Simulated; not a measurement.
**Is this YbSb structure stable?**

It was reached by relaxing an invented guess, and it needn't be the stable form of this composition.

Level of theory: DFT PBE, scalar-relativistic, plane waves, PAW. Settings of the last relaxation (2-atom cell): 420 eV, 14×14×14 k points, Gaussian smearing of 0.10 eV, no spin polarisation.

```cif
data_structure
_symmetry_space_group_name_H-M 'P 1'
_symmetry_Int_Tables_number 1
_cell_length_a 3.8224
_cell_length_b 3.8224
_cell_length_c 3.8224
_cell_angle_alpha 90.000
_cell_angle_beta 90.000
_cell_angle_gamma 90.000
_cell_volume 55.85
loop_
_atom_site_label
_atom_site_type_symbol
_atom_site_fract_x
_atom_site_fract_y
_atom_site_fract_z
_atom_site_occupancy
Yb1 Yb 0.50000 0.50000 0.50000 1
Sb1 Sb 0.00000 0.00000 0.00000 1
```

Formation energies are uncorrected and refer to the elements' standard structures at the same level.

Question: These tests were run: energy against the elements; phonons at Γ. What do they show?

Answer:

| test | result |
| --- | --- |
| energy against the elements | −0.76 eV/atom |
| phonons at Γ | lowest optical mode 90 cm⁻¹ |

It fails none of these tests. Other phases of the system weren't compared here, so this isn't yet thermodynamic stability. Phonons away from Γ weren't computed.

Spin–orbit coupling, which can matter for Sb, is left out. The 4f shell of Yb is treated without a Hubbard U. Trial moments died out on the coarse mesh, so the last step has no spin; another magnetic start might hold. The run for the phonons used a 14×14×14 k mesh and Fermi–Dirac smearing of 0.15 eV.

Wall time of the runs, where recorded: PBE single point (2 runs, 2 atoms), 2.1 to 7.1 s each; PBE cell relaxation (2 atoms), 77 s; PBE phonon run, 3.8 min. They ran on one thread of Arm Neoverse N1. Launch command: `dft run input.yaml --threads 1 --pin off --max-ram 2560MiB --backend cpu --events-out ev --progress --plain --runs-dir out`. This isn't a like-for-like benchmark. The hosts were shared, so the times are rough. The program was a development build.
